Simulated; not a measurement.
# Cr, simple cubic: geometry optimisation

The calculation used an electronic-structure code, DFT, LDA (PW92), plane waves (420 eV) with PAW, scalar-relativistic. The PAW files were generated under PBE, with cores re-solved for the functional.

k-point mesh 12×12×12, Fermi-Dirac smearing 0.05 eV, starting moments 1.50, -1.50 μB. Cell and atoms relax.

Starting structure:

```
CELL_PARAMETERS angstrom
0.00000 2.34843 2.34843
2.34843 0.00000 2.34843
2.34843 2.34843 0.00000
ATOMIC_POSITIONS crystal
Cr 0.00000 0.00000 0.00000
Cr 0.50000 0.50000 0.50000
```

Q: What cell does the relaxation end in?

A: Pm-3m with a = 2.283 Å; 11.91 Å³ per atom against 12.95 at the start (-8.1 %).

Q: How much energy does the relaxation gain?

A: 56.0 meV per atom.

Q: Which magnetic state does it end in?

A: non-magnetic.

Timing: the run behind this (2 atoms in its input) took 14 s (wall time) on 2 threads of AMD EPYC 7R43 (Zen 3). The host was shared with other jobs. The program was a development build.
